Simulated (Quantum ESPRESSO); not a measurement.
ReS2:

```
CELL_PARAMETERS angstrom
0.00000 2.97198 2.97198
2.97198 0.00000 2.97198
2.97198 2.97198 0.00000
ATOMIC_POSITIONS crystal
Re 0.00000 0.00000 0.00000
S 0.25000 0.25000 0.25000
S 0.75000 0.75000 0.75000
```

Measurements of this composition are mostly on another form, of space group No. 2.

Base run:

- Program: Quantum ESPRESSO 7.5
- Functional: RPBE
- Potentials or basis: SPMS 1.0 PBE
- Cutoff: 884 eV
- Density cutoff: 3537 eV
- k mesh: 6 × 6 × 6
- Occupations: gaussian, width 0.05 eV
- Spin: collinear spin, ferromagnetic start
- Starting moments: [3.0, 0.0, 0.0] μB
- Hubbard terms: Re d U = 5 eV

Its results: band gap on the k mesh none (metal or under the smearing width); pressure 15.1 GPa; net moment 2.97 μB per cell; site moments Re +2.54; S -0.18 μB.

The run is repeated on the same cell with these changes: functional from RPBE to PBE. What comes out?

Band gap on the k mesh none (metal or under the smearing width); pressure 12.1 GPa; net moment 2.97 μB per cell; site moments Re +2.50; S -0.16 μB.

PBE binds more tightly than RPBE, so the same cell stands under less pressure.

Caveats: the potentials were made for another functional, which shifts forces and pressure (some runs).

Wall time of the runs with 3 atoms in the input: RPBE+U single point, 32 s; PBE+U single point, 37 s. They ran on 2 MPI ranks of Intel Xeon Platinum 8259CL (Skylake/Cascade Lake). Launch command: `OMP_NUM_THREADS=1 mpirun -n 2 pw.x -nk 2 -in pw.in > pw.out`. The times give a sense of scale, and aren't a controlled comparison. The hosts were shared with other jobs, which can slow a run.
